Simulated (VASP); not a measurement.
Crystal: SnF3.

```xyz
8
Lattice="2.7000 1.5588 4.7500 -2.7000 1.5588 4.7500 0.0000 -3.1177 4.7500" Properties=species:S:1:pos:R:3 pbc="T T T"
Sn    0.0000    0.0000    7.1250
Sn    0.0000    0.0000    0.0000
F     1.0260   -1.1847    8.2175
F    -1.0260    1.1847    6.0325
F     0.5130    1.4809    8.2175
F    -0.5130   -1.4809    6.0325
F    -1.5390   -0.2962    8.2175
F     1.5390    0.2962    6.0325
```

The cell was built by a generator and needn't be a form met in nature.

```yaml
Program: VASP 6.6.1
Task: relaxation of cell and atoms
Functional: PBE
Potentials_or_basis: VASP PAW PBE potentials, release 64 (Sn_d, F)
Cutoff: 520 eV
k_mesh: 4 × 4 × 4
Occupations: gaussian, width 0.15 eV
Spin: no spin polarisation
```

At the start: pressure 28.2 GPa; volume 14.99 Å³/atom.

How do energy, volume and symmetry change on relaxing?

Over 12 steps the energy falls by 276.2 meV/atom and the volume is 18.55 Å³/atom (+23.7 %); space group R-3 (No. 148, to 0.05 Å).

Step by step:
```
step  energy change (eV)  largest force (eV/Å)  pressure (GPa)  volume (Å³)
   1              0.0000                1.2774           28.21       119.95
   2             -0.5660                1.4890          -13.81       171.87
   3             -1.9686                0.9456           -0.13       145.15
   4             -1.9696                0.9295            0.32       144.61
   5             -2.1452                0.4869            0.07       146.77
   6             -2.1959                0.0993            0.20       148.67
   7             -2.1959                0.0949            0.06       148.59
   8             -2.1985                0.0842           -0.16       148.75
   9             -2.2026                0.0832           -0.83       149.25
  10             -2.2035                0.0795           -0.75       149.16
  11             -2.2058                0.0735           -0.57       148.92
  12             -2.2098                0.0603           -0.39       148.42
```

Final structure:
```cif
data_structure
_symmetry_space_group_name_H-M 'P 1'
_symmetry_Int_Tables_number 1
_cell_length_a 6.1352
_cell_length_b 6.1352
_cell_length_c 6.1352
_cell_angle_alpha 56.068
_cell_angle_beta 56.068
_cell_angle_gamma 56.068
_cell_volume 148.42
loop_
_atom_site_label
_atom_site_type_symbol
_atom_site_fract_x
_atom_site_fract_y
_atom_site_fract_z
_atom_site_occupancy
Sn1 Sn 0.50000 0.50000 0.50000 1
Sn2 Sn 0.00000 0.00000 0.00000 1
F1 F 0.62090 0.27221 0.83339 1
F2 F 0.37910 0.72779 0.16661 1
F3 F 0.83339 0.62090 0.27221 1
F4 F 0.16661 0.37910 0.72779 1
F5 F 0.27221 0.83339 0.62090 1
F6 F 0.72779 0.16661 0.37910 1
```

Caveat: the volume moved by over 15 % at a fixed basis, so the end points are rough.

Timing: the PBE cell relaxation behind this (8 atoms in its input) took 95 s of wall time on 2 MPI ranks of AMD EPYC 9R45 (Zen 5). The command was `mpirun -np 2 vasp_std > vasp.out`. The host was shared with other jobs, which can slow a run.
